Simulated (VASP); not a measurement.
# Ga2AsP (Cm) in VASP: settings compared

Aim: see how the results for Ga2AsP move with the level of theory and the settings. Levels: PBEsol, LDA. Tasks: relaxation of cell and atoms.

Program: VASP 6.6.1. These are calculated values, not measurements. Logs are shortened: lines on timing, memory, paths and dates and some standing lists are left out, and cuts for length are marked.

**1. The structure**

The structure is monoclinic, space group Cm (No. 8). The conventional cell has a = 13.135 Å, b = 3.960 Å, c = 6.860 Å, α = 90.00°, β = 100.02°, γ = 90.00°. Ga (site symmetry m) has 2 P at 2.43 Å and 2 As at 2.43 Å as nearest neighbours. Ga (site symmetry m) has 3 P at 2.43 Å and 1 As at 2.43 Å as nearest neighbours. Ga (site symmetry m) is surrounded by 2 P at 2.43 Å and 2 As at 2.43 Å. Ga (site symmetry m) has 1 P at 2.43 Å and 3 As at 2.43 Å as nearest neighbours. Around P (site symmetry m) lie 4 Ga at 2.43 Å. P (site symmetry m) has 4 Ga at 2.43 Å as nearest neighbours. As (site symmetry m) is surrounded by 4 Ga at 2.43 Å. Around As (site symmetry m) lie 4 Ga at 2.43 Å.

The cell comes from a database or a generator and needn't be the stable form of this composition.

**2. Relaxation of cell and atoms, PBEsol**

INCAR reads:

```
PREC = Accurate
ENCUT = 200
EDIFF = 1E-6
ISMEAR = 0
SIGMA = 0.02
LREAL = False
LASPH = True
NELM = 80
ALGO = Fast
ISIF = 3
LWAVE = False
LCHARG = False
GGA = PS
IBRION = 2
NSW = 60
EDIFFG = -0.01
KPAR = 8
```

KPOINTS reads:

```
regular mesh
0
Gamma
  4 4 4
```

POSCAR reads:

```
Ga2AsP
1.0
   -2.8004517700     -5.6009035400      2.8004517700
    2.8004517700      2.8004517700      5.6009035400
   -5.6009035400      5.6009035400      0.0000000000
Ga P As
8 4 4
Direct
    0.0000000000      0.0000000000      0.0000000000
    0.0000000000      0.0000000000      0.5000000000
    0.5000000000      0.2500000000      0.3750000000
    0.0000000000      0.5000000000      0.2500000000
    0.5000000000      0.7500000000      0.1250000000
    0.5000000000      0.2500000000      0.8750000000
    0.0000000000      0.5000000000      0.7500000000
    0.5000000000      0.7500000000      0.6250000000
    0.1250000000      0.1875000000      0.2812500000
    0.6250000000      0.4375000000      0.1562500000
    0.1250000000      0.1875000000      0.7812500000
    0.6250000000      0.4375000000      0.6562500000
    0.1250000000      0.6875000000      0.0312500000
    0.1250000000      0.6875000000      0.5312500000
    0.6250000000      0.9375000000      0.4062500000
    0.6250000000      0.9375000000      0.9062500000
```

Potentials or basis: VASP PAW PBE potentials, release 64 (Ga_d, P, As).

Command:

```console
$ cat potpaw_PBE.64/Ga_d/POTCAR potpaw_PBE.64/P/POTCAR potpaw_PBE.64/As/POTCAR > POTCAR
$ mpirun -np 8 vasp_std > vasp.out
```

OUTCAR:

```text
PREC = Accurate
   ENCUT = 200
   EDIFF = 1E-6
   ISMEAR = 0
   LREAL = False
   LASPH = True
   NELM = 80
   ISIF = 3
   GGA = PS
   IBRION = 2
   NSW = 60
   EDIFFG = -0.01

 ion  position               nearest neighbor table
   1  0.000  0.000  0.000-   9 2.43  11 2.43  13 2.43  16 2.43
   2  0.000  0.000  0.500-   9 2.43  11 2.43  14 2.43  15 2.43
   3  0.500  0.250  0.375-   9 2.43  10 2.43  12 2.43  15 2.43
   4  0.000  0.500  0.250-   9 2.43  10 2.43  13 2.43  14 2.43
   5  0.500  0.750  0.125-  10 2.43  13 2.43  15 2.43  16 2.43
   6  0.500  0.250  0.875-  10 2.43  11 2.43  12 2.43  16 2.43
[... 8 lines left out ...]
  15  0.625  0.938  0.406-   2 2.43   3 2.43   5 2.43   8 2.43
  16  0.625  0.938  0.906-   1 2.43   5 2.43   6 2.43   8 2.43

  LATTYP: Found a triclinic cell.
 ALAT       =     7.9208737478
 B/A-ratio  =     2.1794494718
 C/A-ratio  =     2.5000000000
 COS(alpha) =     0.0229415734
 COS(beta)  =     0.6000000000
 COS(gamma) =     0.8029550685

  Lattice vectors:

 A1 = (   5.6009035400,  -5.6009035400,   0.0000000000)
 A2 = (  16.8027106200,  -2.8004517700,   2.8004517700)
 A3 = (  -2.8004517700, -19.6031623900,   0.0000000000)

Analysis of symmetry for initial positions (statically):
=====================================================================
 Subroutine PRICEL returns following result:

  LATTYP: Found a base centered monoclinic cell.
 ALAT       =    13.1352831166
 B/A-ratio  =     0.3015113446
 C/A-ratio  =     0.5222329679
 COS(beta)  =    -0.1740776560

  Lattice vectors:

 A1 = (  -5.6009035400,  -2.8004517700,   2.8004517700)
 A2 = (  -2.8004517700,  -5.6009035400,   2.8004517700)
 A3 = (   2.8004517700,   2.8004517700,   5.6009035400)

   2 primitive cells build up your supercell.

 Routine SETGRP: Setting up the symmetry group for a
 triclinic supercell.

 Subroutine GETGRP returns: Found  1 space group operations
 (whereof  1 operations were pure point group operations)
 out of a pool of  2 trial point group operations.

The static configuration has the point symmetry C_1 .

Analysis of symmetry for dynamics (positions and initial velocities):
=====================================================================
 Subroutine PRICEL returns following result:

  LATTYP: Found a base centered monoclinic cell.
 ALAT       =    13.1352831166
 B/A-ratio  =     0.3015113446
 C/A-ratio  =     0.5222329679
 COS(beta)  =    -0.1740776560

  Lattice vectors:

 A1 = (  -5.6009035400,  -2.8004517700,   2.8004517700)
 A2 = (  -2.8004517700,  -5.6009035400,   2.8004517700)
 A3 = (   2.8004517700,   2.8004517700,   5.6009035400)

   2 primitive cells build up your supercell.

 Routine SETGRP: Setting up the symmetry group for a
 triclinic supercell.

 Subroutine GETGRP returns: Found  1 space group operations
 (whereof  1 operations were pure point group operations)
 out of a pool of  2 trial point group operations.

The dynamic configuration has the point symmetry C_1 .

 Subroutine INISYM returns: Found  1 space group operations
 (whereof  1 operations are pure point group operations),
 and found     2 'primitive' translations

----------------------------------------------------------------------------------------

                                     Primitive cell

  volume of cell :     175.7010

  direct lattice vectors                    reciprocal lattice vectors
    -5.600903540 -2.800451770  2.800451770    -0.223178277  0.133906966  0.044635655
    -2.800451770 -5.600903540  2.800451770     0.133906966 -0.223178277  0.044635655
     2.800451770  2.800451770  5.600903540     0.044635655  0.044635655  0.133906966

  length of vectors
     6.859677886  6.859677886  6.859677886     0.264068098  0.264068098  0.148039721

  position of ions in fractional coordinates (direct lattice)
     0.000000000  0.000000000  0.000000000
     0.750000000  0.750000000  0.250000000
[... 71 lines left out ...]
   k-points           NKPTS =     36   k-points in BZ     NKDIM =     36   number of bands    NBANDS=     86
   number of dos      NEDOS =    301   number of ions     NIONS =     16
   total plane-waves  NPLWV =  40960
   dimension x,y,z NGX =    32 NGY =   32 NGZ =   40
   dimension x,y,z NGXF=    64 NGYF=   64 NGZF=   80
   ions per type =               8   4   4
   NGX,Y,Z   is equivalent  to a cutoff of   7.76,  7.76,  8.40 a.u.
   NGXF,Y,Z  is equivalent  to a cutoff of  15.51, 15.51, 16.79 a.u.
 SYSTEM =  unknown system
   PREC   = accura    normal or accurate (medium, high low for compatibility)
   ISTART =      0    job   : 0-new  1-cont  2-samecut
   ICHARG =      2    charge: 1-file 2-atom 10-const
   ISPIN  =      1    spin polarized calculation?
   LNONCOLLINEAR =      F non collinear calculations
   LSORBIT =      F    spin-orbit coupling
   LASPH  =      T    aspherical Exc in radial PAW
   ENCUT  =  200.0 eV  14.70 Ry    3.83 a.u.   7.91  7.91  9.13*2*pi/ulx,y,z
   NELM   =     80;   NELMIN=  2; NELMDL= -5     # of ELM steps
   EDIFF  = 0.1E-05   stopping-criterion for ELM
   LREAL  =      F    real-space projection
   EDIFFG = -.1E-01   stopping-criterion for IOM
   NSW    =     60    number of steps for IOM
   IBRION =      2    ionic relax: 0-MD 1-quasi-New 2-CG
   NFREE  =      1    steps in history (QN), initial steepest desc. (CG)
   ISIF   =      3    stress and relaxation
   ISYM   =      2    0-nonsym 1-usesym 2-fastsym
   POTIM  = 0.5000    time-step for ionic-motion
   TEBEG  =    0.0;   TEEND  =   0.0 temperature during run
   PSTRESS=    0.0 pullay stress
   NELECT =     144.0000    total number of electrons
   NUPDOWN=      -1.0000    fix difference up-down
   EMIN   =  10.00;   EMAX   =-10.00  energy-range for DOS
   EFERMI =   0.00;   METHOD = LEGACY
   ISMEAR =     0;   SIGMA  =   0.02  broadening in eV -4-tet -1-fermi 0-gaus
   EFERMI_NEDOS =   21; number of points for ismear=-14 and -15
   IALGO  =     68    algorithm
   IMIX   =      4    mixing-type and parameters
     AMIX     =   0.40;   BMIX     =  1.00
     AMIX_MAG =   1.60;   BMIX_MAG =  1.00
  volume/ion in A,a.u.               =      21.96       148.21
  Fermi-wavevector in a.u.,A,eV,Ry     =   1.215983  2.297875 20.117780  1.478615
  Thomas-Fermi vector in A             =   2.351352
   LORBIT       =      0    0 simple, 1 ext, 2 COOP (PROOUT), +10 PAW based schemes
   GGA     = PS    functional components
   LHFCALC =     F    Hartree Fock is set to
   AEXX    =    0.0000 exact exchange contribution
   IVDW    =     0    specifies the selected vdW correction
   LEPSILON=     F    determine dielectric tensor
   LRPA    =     F    only Hartree local field effects (RPA)
 conjugate gradient relaxation of ions
 non-spin polarized calculation
 RMM-DIIS sequential band-by-band and
 Gauss-broadening in eV      SIGMA  =   0.02
  energy-cutoff  :      200.00
  volume of cell :      351.40
 maximum number of plane-waves:      2272
   NGX = 15   NGY = 15   NGZ = 19

--------------------------------------- Ionic step        1  -------------------------------------------

 number of electron     143.9999642 magnetization

 Free energy of the ion-electron system (eV)
  ---------------------------------------------------
  ext. energy  EPLUGINS =         0.00000000
  ---------------------------------------------------
  free energy    TOTEN  =       -72.21208911 eV

  energy without entropy =      -72.21208911  energy(sigma->0) =      -72.21208911

 E-fermi :   3.9894     XC(G=0):  -9.7755

 val. band max:        3.9041705476   @ k =   0.0000   0.0000   0.0000
 cond. band min:       4.7669542770   @ k =   0.0000   0.0000   0.0000
 fundamental gap:      0.8627837294
 Fermi energy:         3.9894019594
[... 2086 lines left out ...]
     83       7.5047      0.00000
     84       8.0808      0.00000

 [... further k-points ...]

 [bands above 84 left out]

------------------------ aborting loop because EDIFF is reached ----------------------------------------

  FORCE on cell =-STRESS in cart. coord.  units (eV):
  Direction    XX          YY          ZZ          XY          YZ          ZX
  --------------------------------------------------------------------------------------
  -------------------------------------------------------------------------------------
  Total      -69.3535174    -69.2534956    -69.5784431     -0.0279594     -0.0097963      0.0487637
  in kB     -316.2094167   -315.7533790   -317.2349399     -0.1274779     -0.0446649      0.2223324
  external PRESSURE =    -316.3992452 kB  Pullay stress =       0.0000000 kB
[... 2133 lines left out ...]
     83      36.2672      0.00000
     84      39.0534      0.00000

 [... further k-points ...]

 [bands above 84 left out]

------------------------ aborting loop EDIFF was not reached (unconverged)  ----------------------------

  FORCE on cell =-STRESS in cart. coord.  units (eV):
  Direction    XX          YY          ZZ          XY          YZ          ZX
  --------------------------------------------------------------------------------------
  -------------------------------------------------------------------------------------
  Total      432.5268139    431.9157932    431.0530400     -2.5293049      4.8920432      3.8183815
  in kB     3988.2464928   3982.6123880   3974.6571076    -23.3222337     45.1085884     35.2085608
  external PRESSURE =    3981.8386628 kB  Pullay stress =       0.0000000 kB
[... 37 lines left out ...]
--------------------------------------- Ionic step        3  -------------------------------------------

 number of electron     144.0000413 magnetization

------------------------ aborting loop EDIFF was not reached (unconverged)  ----------------------------

  FORCE on cell =-STRESS in cart. coord.  units (eV):
  Direction    XX          YY          ZZ          XY          YZ          ZX
  --------------------------------------------------------------------------------------
  -------------------------------------------------------------------------------------
  Total      -36.1878856    -35.9613384    -36.3411302      0.0230355     -0.1241685     -0.4279177
  in kB     -180.3504834   -179.2214341   -181.1142124      0.1148026     -0.6188217     -2.1326244
  external PRESSURE =    -180.2287099 kB  Pullay stress =       0.0000000 kB
[... 31 lines left out ...]
  FREE ENERGIE OF THE ION-ELECTRON SYSTEM (eV)
  ---------------------------------------------------
  free  energy   TOTEN  =       -76.8371674091 eV

  energy  without entropy=      -76.8371674091  energy(sigma->0) =      -76.83716741

[... ionic steps 4 to 26 ...]

--------------------------------------- Ionic step       27  -------------------------------------------

 number of electron     143.9999818 magnetization

------------------------ aborting loop because EDIFF is reached ----------------------------------------
[... 95 lines left out ...]
--------------------------------------- Ionic step       29  -------------------------------------------

 number of electron     143.9999818 magnetization

 Free energy of the ion-electron system (eV)
  ---------------------------------------------------
  ext. energy  EPLUGINS =         0.00000000
  ---------------------------------------------------
  free energy    TOTEN  =       -77.82463721 eV

  energy without entropy =      -77.82463721  energy(sigma->0) =      -77.82463721

 E-fermi :   5.7434     XC(G=0): -10.5222

 val. band max:        5.6457040843   @ k =   0.0000   0.0000   0.0000
 cond. band min:       6.6879302893   @ k =   0.5000   0.5000   0.0000
 fundamental gap:      1.0422262051
 Fermi energy:         5.7433843660
[... 772 lines left out ...]
     74       7.1762      0.00000
     75       7.3293      0.00000
     76
```

Run time: 41 min. Hardware: 8 MPI ranks of Intel Xeon Platinum 8259CL at 2.50GHz (Skylake/Cascade Lake), shared host; peak memory 0.38 GiB.

The run converged, but a check on its numbers failed (symmetry, net force, bounds or a known fault of this set-up), so they aren't taken as properties of the crystal.

Caveat: the cutoff lies under the usual one of these potentials, so the numbers hold a large basis-set error; the PAW data sets were made with another functional, which shifts forces and pressure a little.

**3. Relaxation of cell and atoms, PBEsol**

INCAR reads:

```
PREC = Accurate ; ENCUT = 600
EDIFF = 1E-7 ; ISMEAR = 0
SIGMA = 0.02 ; LREAL = F
LASPH = T ; NELM = 80
ALGO = Fast ; ISIF = 3
LWAVE = F ; LCHARG = F
GGA = PS ; IBRION = 2
NSW = 60 ; EDIFFG = -0.005
```

KPOINTS reads:

```
regular mesh
0
Gamma
  2 2 1
```

POSCAR is that of step 2.

Potentials or basis: VASP PAW PBE potentials, release 64 (Ga_d, P, As).

Command:

```console
$ cat potpaw_PBE.64/Ga_d/POTCAR potpaw_PBE.64/P/POTCAR potpaw_PBE.64/As/POTCAR > POTCAR
$ mpirun -np 8 vasp_std > vasp.out
```

It took 15 min on 8 MPI ranks of Intel Xeon Platinum 8259CL at 2.50GHz (Skylake/Cascade Lake), shared host; peak memory 0.25 GiB.

It converged, with:

| Quantity | Value |
| --- | --- |
| Free energy | -72.6668 eV |
| Relaxed volume | 21.59 Å³/atom |
| Relaxed cell | a = 6.740 Å, b = 6.636 Å, c = 8.299 Å, α = 90.00°, β = 107.93°, γ = 101.48° |
| Space group after relaxing (to 0.05 Å) | Cm (No. 8) |
| Energy gained by relaxing | 35.0 meV/atom |
| Ionic steps | 20 |
| Pressure after relaxing | 0.0 GPa |
| Largest force after relaxing | 0.005 eV/Å |
| Band gap on the k mesh | 0.54 eV |

Forces in eV/Å, atoms in the order of the input:
```
Ga  -0.003 -0.003 -0.002
Ga  -0.003 -0.003 -0.002
Ga   0.001  0.001 -0.004
Ga   0.002  0.001  0.000
Ga  -0.003 -0.003  0.000
Ga   0.001  0.001 -0.004
Ga   0.002  0.001  0.000
Ga  -0.003 -0.003  0.000
P   -0.001 -0.001  0.001
P    0.002  0.002  0.001
P   -0.001 -0.001  0.001
P    0.002  0.002  0.001
As   0.003  0.003  0.001
As   0.003  0.003  0.001
As   0.000  0.000  0.003
As   0.000  0.000  0.003
```

The path:
| step | energy change (eV) | largest force (eV/Å) | pressure (GPa) | volume (Å³) |
| --- | --- | --- | --- | --- |
| 1 | 0.0000 | 0.8511 | -0.91 | 351.40 |
| 2 | -0.3894 | 0.6562 | 0.50 | 344.82 |
| 3 | -0.3917 | 0.6709 | 0.66 | 344.23 |
| 4 | -0.5313 | 0.2735 | -0.12 | 346.67 |
| 5 | -0.5409 | 0.2551 | -0.37 | 347.51 |
| 6 | -0.5554 | 0.1076 | 0.06 | 345.20 |
| 7 | -0.5554 | 0.1075 | 0.06 | 345.24 |
| 8 | -0.5591 | 0.0427 | 0.08 | 345.11 |
| 9 | -0.5592 | 0.0486 | 0.08 | 345.09 |
| 10 | -0.5598 | 0.0281 | -0.03 | 345.66 |
| 11 | -0.5598 | 0.0260 | -0.10 | 345.97 |
| 12 | -0.5602 | 0.0234 | -0.08 | 345.85 |
| 13 | -0.5604 | 0.0269 | -0.06 | 345.73 |
| 14 | -0.5605 | 0.0345 | -0.02 | 345.51 |
| 15 | -0.5605 | 0.0305 | -0.04 | 345.63 |
| 16 | -0.5607 | 0.0079 | 0.03 | 345.28 |
| 17 | -0.5607 | 0.0073 | 0.01 | 345.31 |
| 18 | -0.5607 | 0.0077 | 0.03 | 345.30 |
| 19 | -0.5607 | 0.0073 | 0.02 | 345.31 |
| 20 | -0.5608 | 0.0049 | 0.01 | 345.39 |

Final structure:
```
Ga P As
1.0
    -2.66684   -5.60094    2.63611
     2.78099    2.78099    5.34555
    -5.86824    5.86822    0.00001
Ga P As
8 4 4
Direct
  0.01080 0.01130 0.00272
  0.01080 0.01130 0.50272
  0.49666 0.25918 0.37415
  0.99282 0.49320 0.24818
  0.50700 0.74514 0.12677
  0.49666 0.25918 0.87415
  0.99282 0.49320 0.74818
  0.50700 0.74514 0.62677
  0.12487 0.18852 0.28123
  0.62089 0.43141 0.15521
  0.12487 0.18852 0.78123
  0.62089 0.43141 0.65521
  0.12145 0.68232 0.03035
  0.12145 0.68232 0.53035
  0.62551 0.93893 0.40639
  0.62551 0.93893 0.90639
```

Levels at points of the mesh, in eV from the valence-band top:
```csv
k point,band 70,band 71,band 72,band 73,band 74,band 75
"(0.00, 0.00, 0.00)",-0.35,-0.12,0.00,0.54,0.73,1.43
"(0.50, 0.00, 0.00)",-1.06,-0.75,-0.73,0.57,0.67,1.15
"(0.00, 0.50, 0.00)",-1.30,-1.20,-0.92,1.29,1.36,1.36
"(0.50, 0.50, 0.00)",-1.30,-1.01,-0.92,1.26,1.29,1.36
```

Caveat: the k mesh is coarse (spacing up to 0.83 Å⁻¹), so the values aren't converged; the PAW data sets were made with another functional, which shifts forces and pressure a little; an odd mesh through Γ misses points on the zone boundary, where band edges often lie.

[end of part 1 of 2]
